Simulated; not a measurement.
Computed with DFT PBE, scalar-relativistic, plane waves, PAW. All cells share a 420 eV cutoff and Γ-centred k meshes spaced at most about 0.3 Å⁻¹ (about 0.25 or finer for metals, 2π included). No spin polarisation.

All energies are static (0 K, no zero-point motion).

**Question.** Which of these relaxed structures of Te3Pt2Se is the lowest in energy?
A.

```cif
data_structure
_symmetry_space_group_name_H-M 'R-3m:H'
_symmetry_Int_Tables_number 166
_cell_length_a 7.4156
_cell_length_b 7.4156
_cell_length_c 11.7762
_cell_angle_alpha 90.000
_cell_angle_beta 90.000
_cell_angle_gamma 120.000
_cell_volume 560.82
loop_
_atom_site_label
_atom_site_type_symbol
_atom_site_symmetry_multiplicity
_atom_site_Wyckoff_symbol
_atom_site_fract_x
_atom_site_fract_y
_atom_site_fract_z
_atom_site_occupancy
Te1 Te 9 e 0.16667 0.33333 0.33333 1
Pt1 Pt 6 c 0.33333 0.66667 0.46469 1
Se1 Se 3 b 0.33333 0.66667 0.16667 1
```

B.

```cif
data_structure
_symmetry_space_group_name_H-M 'P4/mmm'
_symmetry_Int_Tables_number 123
_cell_length_a 3.4661
_cell_length_b 3.4661
_cell_length_c 10.8473
_cell_angle_alpha 90.000
_cell_angle_beta 90.000
_cell_angle_gamma 90.000
_cell_volume 130.32
loop_
_atom_site_label
_atom_site_type_symbol
_atom_site_symmetry_multiplicity
_atom_site_Wyckoff_symbol
_atom_site_fract_x
_atom_site_fract_y
_atom_site_fract_z
_atom_site_occupancy
Te1 Te 2 h 0.50000 0.50000 0.19082 1
Te2 Te 1 d 0.50000 0.50000 0.50000 1
Pt1 Pt 2 g 0.00000 0.00000 0.34446 1
Se1 Se 1 a 0.00000 0.00000 0.00000 1
```

C.

```cif
data_structure
_symmetry_space_group_name_H-M 'P6/mmm'
_symmetry_Int_Tables_number 191
_cell_length_a 7.0268
_cell_length_b 7.0268
_cell_length_c 3.7342
_cell_angle_alpha 90.000
_cell_angle_beta 90.000
_cell_angle_gamma 120.000
_cell_volume 159.68
loop_
_atom_site_label
_atom_site_type_symbol
_atom_site_symmetry_multiplicity
_atom_site_Wyckoff_symbol
_atom_site_fract_x
_atom_site_fract_y
_atom_site_fract_z
_atom_site_occupancy
Te1 Te 3 g 0.50000 0.00000 0.50000 1
Pt1 Pt 2 c 0.33333 0.66667 0.00000 1
Se1 Se 1 a 0.00000 0.00000 0.00000 1
```

**Answer.** B. The next of these, C, lies 141 meV/atom higher. Forms: B P4/mmm; C P6/mmm; A R-3m. Counting Se or Te atoms around Pt (for each partner element, those within 1.25 times its shortest distance or 1.15 times the sum of covalent radii, where it is the nearest in units of that sum or under 1.3): B has Pt 8; C has Pt 6; A has Pt 3. All come from invented guesses. Even the lowest of the cells shown lies +0.24 eV/atom against the elements.

Spin–orbit coupling, which can matter for Pt and Te, is left out. Se stands nearly free of neighbours here, and without spin polarisation the energy of such atoms comes out too high. Cells relaxed within their symmetry can be saddle points. Some structure types and database cells were kept out of the candidates from the start, so a known form may be missing.
